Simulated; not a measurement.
Input

```yaml
crystal:
  lattice:
    - [4.2931159844, -2.134367528, 0.0]
    - [4.2931159844, 2.134367528, 0.0]
    - [0.0, 0.0, 8.7329383928]
  atoms:
    - { symbol: Br, position: [0.8591891476, 0.1408108524, 0.1182798855] }
    - { symbol: Br, position: [0.6408108524, 0.3591891476, 0.6182798855] }
    - { symbol: Br, position: [0.1408108524, 0.8591891476, 0.8817201145] }
    - { symbol: Br, position: [0.3591891476, 0.6408108524, 0.3817201145] }
hamiltonian:
  xc: pbe
  pseudopotentials:
    kind: paw
    paw:
      Br: "pseudopotentials/Br.paw"
basis:
  ecutwfc: 420
  fft_grid_basis: typed
kpoints:
  mp_grid: { grid: [12, 12, 6], shift: [0, 0, 0] }
magnetization:
  spin_polarized: false
scf:
  occupations: { method: fermi_dirac, width: 0.05 }
  lower_state_search: "off"
output:
  stress: true
```

and its output:

```
Engine: dft, x86_64-unknown-linux-gnu
Pseudopotentials: kind: paw
Pseudopotential: Br, paw, valence charge 7, recommended cutoff 420 eV (normal) 
Functional definition: PBE
  parameter kappa = 0.804
  parameter beta = 0.06672455060314922
  exchange = pbe_x(kappa = kappa, mu = beta*pi^2/3)
  correlation = pbe_c(beta = beta)
Crystal: 4 atoms, lattice volume = 160.041 Å³
Basis set: ecut = 420 eV, 3097 PW (Γ)
Bands: 18, of which v1, the nominal top of the filled ones, is band 14 counted from 1 (13 counted from 0)
Symmetry: 8 space group operations
Space group: Cmce (ITA 64), of the structure as read, at distance tolerance 5.4e-5 Å
k-points: 172 of 864
Non-local potential: Br, projectors of the file, l = 0: 2, l = 1: 2, l = 2: 2
PAW form: soft (Blöchl's): semilocal exchange-correlation on the pseudo side does not see the compensation charge
PAW one-centre angular grid: Br, 110 points (default); XC on 64 Gauss nodes
Initial density: superposition of atomic densities (neutral atoms: chi_scale 0, normalization atom), corrected by the library's trained network
Initial wavefunctions: pseudopotential atomic-orbital guess
Functional: x = pbe(κ = 0.804, μ = 0.2195149727645171), c = pbe(β = 0.06672455060314922)
SCF iter   1: F=—  HF=-11132.722543 eV  |F-HF|=—  |Δ(HF+E_count)|=         —  Δρ=1.09e-3  dr2=1.80e-3  ethr=1.77e-3  ⟨swp⟩=6.5  Hψ=18183  notcnv=0
SCF iter   2: F=—  HF=-11132.724982 eV  |F-HF|=—  |Δ(HF+E_count)|=   2.44e-3  Δρ=5.54e-4  dr2=4.18e-4  ethr=6.41e-6  ⟨swp⟩=3.2  Hψ=8736  notcnv=0
SCF iter   3: F=—  HF=-11132.725357 eV  |F-HF|=—  |Δ(HF+E_count)|=   3.75e-4  Δρ=1.43e-4  dr2=2.74e-5  ethr=1.49e-6  ⟨swp⟩=2.0  Hψ=4816  notcnv=0
SCF iter   4: F=—  HF=-11132.725389 eV  |F-HF|=—  |Δ(HF+E_count)|=   3.26e-5  Δρ=5.53e-5  dr2=5.33e-6  ethr=9.79e-8  ⟨swp⟩=2.7  Hψ=5647  notcnv=0
SCF iter   5: F=—  HF=-11132.725395 eV  |F-HF|=—  |Δ(HF+E_count)|=   5.26e-6  Δρ=1.05e-5  dr2=1.75e-7  ethr=1.90e-8  ⟨swp⟩=2.1  Hψ=4884  notcnv=0
SCF iter   6: F=-11132.725395 eV  HF=-11132.725395 eV  |F-HF|=3.20e-9  |Δ(HF+E_count)|=   2.10e-7  Δρ=1.98e-6  dr2=6.08e-9  ethr=3.57e-10  ⟨swp⟩=5.0  Hψ=13012  notcnv=0
SCF 1 converged in 6 iterations: F = -11132.725395 eV  dr2 = 6.08e-9
SCF converged after 6 iterations
Free energy (F): -11132.725395 eV
Harris-Foulkes:  -11132.725395 eV  (|F-HF|=3.20e-9)
Internal energy: -11132.725395 eV  (E = F + TS)
E sigma→0 (E₀):  -11132.725395 eV
Entropy (-TS):   -0.000000 eV (-0.000 meV/atom)
Fermi energy:    1.002883 eV
--- Per-component energies (eV) ---
  E_band       = -145.932004
  E_kinetic    = 525.107829
  E_local      = -1117.789989  (includes V_loc(G=0)·N_el)
  E_nonlocal   = 280.919624
  E_hartree    = 309.575207
  E_xc         = -1050.884950
  E_vxc        = -405.377532  (∫ρ·V_xc dr)
  E_paw        = -8988.042987  (= ΣΔE_a)
  E_vpaw       = -47.942386  (= ΣTr[D̂ρ^β])
  E_aug_tail   = -0.000000  (compensation charges beyond the density's cutoff)
  E_ewald      = -1091.610129
  E_smearing   = -0.000000  (= −TS)
  E_closure    = -0.000000  (closes the sum)
  Σ components = -11132.725395   (vs F -11132.725395, Δ=0.00e0)
--- Stress (GPa, compression-positive) ---
        0.022398       0.000000       0.000000
        0.000000      -0.014704       0.000000
        0.000000       0.000000      -0.051555
  P = ⅓ Tr σ = -0.0146 GPa (-0.146 kbar)
```

Launched by

```sh
dft run input.yaml --threads 1 --pin off --max-ram 3584MiB --backend cpu --events-out ev --progress --plain --runs-dir out
```

On 1 thread of Intel(R) Xeon(R) Platinum 8259CL CPU @ 2.50GHz (Skylake/Cascade Lake) (shared host) this took about 28 s of wall time and 28 s of CPU time.
